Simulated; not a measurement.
Computed with an electronic-structure code, DFT PBE, scalar-relativistic, plane waves, PAW. Settings: cutoff 420 eV, Γ-centred meshes spaced at most about 0.3 Å⁻¹, and about 0.25 Å⁻¹ or finer for metals (2π included), Gaussian smearing. No spin polarisation.

All energies are static (0 K, no zero-point motion).

Two relaxed structures of Ta2NbN3:

A.

```xyz
6
Lattice="2.9537 0.0000 0.0000 -1.4769 2.5580 0.0000 0.0000 0.0000 8.6817" Properties=species:S:1:pos:R:3 pbc="T T T"
Ta    0.0000    0.0000    2.8916
Ta    0.0000    0.0000    5.7901
Nb    0.0000    0.0000    0.0000
N     0.0000    1.7053    1.4562
N     0.0000    1.7053    7.2255
N     0.0000    1.7053    4.3408
```

B.

```xyz
6
Lattice="5.1178 0.0000 0.0000 -2.5589 4.4321 0.0000 0.0000 0.0000 2.8923" Properties=species:S:1:pos:R:3 pbc="T T T"
Ta    2.5589    1.4774    0.0000
Ta    0.0000    2.9548    0.0000
Nb    0.0000    0.0000    0.0000
N     1.7320    0.0000    1.4461
N     1.6929    2.9322    1.4461
N    -0.8660    1.5000    1.4461
```

Question: Which placement of the atoms is lower in energy, and by how much?

Answer: They are level within the accuracy (2 meV/atom apart, with B the lower in these runs). The two share one framework of sites and differ in which element sits where. A has Ta and Nb ordered on tungsten carbide sites, space group P-6m2 (No. 187), 10.9 Å³/atom and no gap on its mesh; B has Ta and Nb ordered on tungsten carbide sites, space group P-62m (No. 189), 10.9 Å³/atom and no gap. Counting N atoms around Nb and Ta (those within 1.25 times the shortest such distance or 1.15 times the sum of covalent radii, 1.27 where that leaves under three), A and B both have Ta 6, Nb 6. In A, around Ta lie 6 N at 2.23–2.24 Å, 1 Nb at 2.89 Å and 7 Ta at 2.90–2.95 Å; Nb has 6 N at 2.24 Å, 2 Ta at 2.89 Å and 6 Nb at 2.95 Å; around N on a site of symmetry 3m lie 3 Ta at 2.23 Å and 3 Nb at 2.24 Å; 1 more site not described. In B, around Ta lie 6 N at 2.23 Å, 5 Ta at 2.89–2.95 Å and 3 Nb at 2.95 Å; around Nb lie 6 N at 2.26 Å, 2 Nb at 2.89 Å and 6 Ta at 2.95 Å; N is surrounded by 4 Ta at 2.23 Å and 2 Nb at 2.26 Å. Both come from invented guesses. The lowest form computed isn't among them: it has space group P-62m (No. 189), 11.5 Å³/atom and lies 26 meV/atom below the best shown.

The k mesh leaves some 4 meV/atom of noise in the energy of each metallic cell. These runs have no spin–orbit coupling, which can matter for Ta. Cells relaxed within their symmetry can be saddle points.
